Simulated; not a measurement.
# Be3CdSe4: start and end of a relaxation

The guess for Be3CdSe4 was proposed by analogy with related compounds (P-4m2, No. 115). Its size is a guess.

start:

Space group P-4m2 (No. 115). a = 3.770 Å, b = 3.770 Å, c = 10.660 Å, α = 90.00°, β = 90.00°, γ = 90.00°
```csv
atom,site,symmetry,x,y,z
Be,2f,2mm.,0.5000,0.5000,0.2600
Be,1d,-4m2,0.0000,0.0000,0.5000
Cd,1a,-4m2,0.0000,0.0000,0.0000
Se,2g,2mm.,0.5000,0.0000,0.3800
Se,2g,2mm.,0.5000,0.0000,0.8600
```

Theory: DFT PBE, scalar-relativistic, plane waves, PAW. Cutoff 420 eV, Gaussian smearing, Γ-centred meshes. Cell and atoms relax first on a coarse mesh, the cell is then made exact in the group found at 0.06 to 0.08 Å, and last on a converged mesh; the steps can't lower the symmetry of their start. No spin polarisation.

end:

Space group P-4m2 (No. 115). a = 3.785 Å, b = 3.785 Å, c = 11.166 Å, α = 90.00°, β = 90.00°, γ = 90.00°
```json
{"atom": "Be", "site": "2f", "symmetry": "2mm.", "x": "0.5000", "y": "0.5000", "z": "0.2736"}
{"atom": "Be", "site": "1d", "symmetry": "-4m2", "x": "0.0000", "y": "0.0000", "z": "0.5000"}
{"atom": "Cd", "site": "1a", "symmetry": "-4m2", "x": "0.0000", "y": "0.0000", "z": "0.0000"}
{"atom": "Se", "site": "2g", "symmetry": "2mm.", "x": "0.5000", "y": "0.0000", "z": "0.3871"}
{"atom": "Se", "site": "2g", "symmetry": "2mm.", "x": "0.5000", "y": "0.0000", "z": "0.8363"}
```

The symmetry stays P-4m2 (No. 115). The volume per atom grows by 5.6 %, from 18.9 to 20.0 Å³. The shortest distance goes from 2.28 Å (Be–Se) to 2.26 Å (Be–Se).

```json
{
 "Volume per atom": "20.00 Å³",
 "Density": "4.73 g/cm³",
 "Formation energy": "−0.698 eV/atom",
 "Gap on the 8×8×4 mesh of the 8-atom cell": "2.17 eV"
}
```

Energies over the elements count from the elements' standard structures at the same level, with no fitted energy shifts.

The last run used Gaussian smearing of 0.02 eV. Kohn–Sham gaps at this level usually fall short of measured ones. The reference form of Se is held partly by dispersion forces, which this level lacks. A later test with randomly moved atoms came back to the same energy, though modes that don't fit the test's cell weren't probed. Another cell of the same search, in Pmn2_1, lies 13 meV/atom lower, so this cell isn't the stable form at this level.

Cost: 3 of the runs behind this (PBE cell relaxation; inputs of 8 to 16 atoms) needed 11 s to 4.7 min of wall time each, on one thread of Intel Xeon 6975P-C (Granite Rapids). Launch command: `dft run input.yaml --threads 1 --pin off --max-ram 2560MiB --backend cpu --events-out ev --progress --plain --runs-dir out`. The hosts were shared, and the program was a development build.
